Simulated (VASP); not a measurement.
# Settings for CH₄O: constrained molecular dynamics

CH₄O, molecule in box, 6 atoms in the cell. PBE, constrained or biased molecular dynamics; PAW potentials C, O, H (PBE set). VASP 6.6.1.

Wanted: energy drift within 1 meV/atom/ps; energy fluctuation within 1 meV/atom.

Held coordinates: all bonds to hydrogen; Force field (from an earlier run): trained on the fly.

POSCAR:
```
H4CO
   1.00000000000000
     8.0000000000000000    0.0000000000000000    0.0000000000000000
     0.0000000000000000    8.0000000000000000    0.0000000000000000
     0.0000000000000000    0.0000000000000000    8.5000000000000000
  C               O               H
     1     1     4
Direct
     0.4942834555597681    0.4637174063367829    0.4679439764286755
     0.4517809116782253    0.5740751075447049    0.5941429910474868
     0.3964634412511914    0.3675437616046572    0.4640906579048306
     0.6157021656386032    0.4011765092731052    0.4869118006394567
     0.4968365612858909    0.5284351752468974    0.3531632463464909
     0.5396584545863159    0.6575145299938533    0.6035002776330605
```

## Time step (fs)

| Time step (fs) | Energy drift (meV/atom/ps) | Energy fluctuation (meV/atom) | Time (s) |
|---|---|---|---|
| 4 | 0.0 | 1.2 | 2.5 |
| 3 | 0.0 | 0.5 | 3.0 |
| 2 | 0.0 | 0.2 | 4.2 |
| 1.5 | 0.0 | 0.1 | 5.4 |
| 1 | 0.0 | 0.1 | 7.3 |
| 0.5 (reference) | 0.0 | 0.0 | 13 |

Chosen: 2, the loosest value from which every tighter one stays within half of the tolerance.

## All choices together

| Input | Energy drift (meV/atom/ps) | Energy fluctuation (meV/atom) | Time (s) |
|---|---|---|---|
| no constraints at a long step (naive) | no result | no result | 0.9 |
| chosen settings | 0.0 | 0.2 | 4.2 |
| reference settings throughout | 0.0 | 0.0 | 13 |

The tolerance is met.

## The input

INCAR:
```
PREC = Normal
ENCUT = 400
ISYM = 0
ISMEAR = 0
SIGMA = 0.05
LWAVE = F
LCHARG = F
ML_LMLFF = T
ML_MODE = run
NWRITE = 0
IBRION = 0
ISIF = 2
TEBEG = 300
POTIM = 2.0
RANDOM_SEED = 688281 0 0
MDALGO = 1
ANDERSEN_PROB = 0.0
SHAKETOL = 1E-6
NSW = 5000
ML_OUTBLOCK = 10
```

KPOINTS:
```
k-points
0
Gamma
  1 1 1
```

ICONST:
```
R 1 4 0
R 1 5 0
R 1 3 0
R 2 6 0
```

Commands:
```
cat potpaw_PBE.64/C/POTCAR potpaw_PBE.64/O/POTCAR potpaw_PBE.64/H/POTCAR > POTCAR
cp ../ML_FF ML_FF
cp ../POSCAR.min POSCAR
mpirun -np 4 vasp_gam > vasp.out
```

Limits: ML_FF is the force field of an earlier training run on this subject; POSCAR.min is its relaxed minimum; no thermostat acts, so the chosen run averages 179 K and not 300 K; forces come from a force field fitted to DFT on this subject alone.

The chosen input took VASP 6.6.1 4.2 s on 4 cores (Intel Xeon Platinum 8488C (Sapphire Rapids)), a shared host.
